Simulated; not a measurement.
Charge transition levels of Co started on an In site in zincblende InAs

Supercell of 64 atoms (a = 12.175 Å, b = 12.175 Å, c = 12.175 Å, α = 90.00°, β = 90.00°, γ = 90.00°), the single k point (¼, ¼, ¼) without its symmetry partners, the program with PAW and plane waves, without spin–orbit coupling. Each charge state was relaxed with PBEsol; where several starts ran, each row takes the lowest. The valence top and gap of the host come from its small cell on a dense mesh, with the band extrema sought between the mesh points, lined up by the mean potential. Energies hold the monopole and alignment terms (assumed dielectric constant 15.1) and put the Fermi level at the host's valence top.

PBEsol (host gap 0.00 eV):

| charge | energy less that of q = +1 (eV) | moment (μB) | nearest atoms to the placed atom or the middle of the vacant sites (Å) |
| --- | --- | --- | --- |
| +1 | 0.000 | 1.0 | As 2.29, As 2.29, As 2.29, As 2.30 |
| 0 | -0.086 | 0 (no spin) | As 2.27, As 2.27, As 2.27, As 2.27 |
| −1 | 0.059 | 3.0 | As 2.35, As 2.35, As 2.35, As 2.35 |

Question: Where do the PBEsol transition levels lie? A level (q/q′) is [E(q′) − E(q)]/(q − q′).

Answer: Among the charges computed, from the valence top: (+1/0) at -0.09 eV, below the gap; (0/−1) at 0.15 eV, above the gap.

A level within a few tenths of an eV of an edge may be shallow, or near the edge only because that functional's gap is too small. A cell of this size at one k point can't place a shallow carrier.

PBEsol closes or nearly closes the host's gap, so its charge states and levels have no sound basis.

A level outside the gap means that one of its two charge states isn't stable for a Fermi level in the gap, in this cell.

The closed host gap contradicts experiment: InAs is a narrow direct-gap semiconductor. The likely cause is the semilocal functional, which places the In/As s-like conduction minimum too low relative to the As p valence top. Added or removed charge may therefore sit partly in host bands rather than in Co d states.

The four Co–As contacts are nearly equal in every charge state and shorter than the host's In–As bond, as expected for the smaller Co atom on an In site. The moment of 3.0 μB at q = −1 fits a tetrahedral d⁷ ion with a filled e shell and three parallel t₂ electrons. Occupied t₂ states, antibonding with As p, probably account for the longest bonds there. Electron count alone doesn't explain the series, however, since the neutral centre has shorter bonds than q = +1. Its zero moment was imposed, and a lower spin-polarised neutral solution, if one exists, would move the two levels further apart.

Time and hardware: 9 timed runs behind this took 0.9 to 25 s of wall time each (median 9.6 s), on 2 to 8 threads of Arm Neoverse V2 (where recorded), plus one NVIDIA GB300 GPU for 7 of the runs. Of these: PBEsol single point (6 runs), 0.9 to 25 s each on 2 to 8 threads, plus one NVIDIA GB300 GPU for 4 of the runs; PBEsol relaxation (64 atoms), 11 s on one NVIDIA GB300 GPU, with 8 threads. Each time covers all that its run computed. Some machines were shared, and the program was a development build.
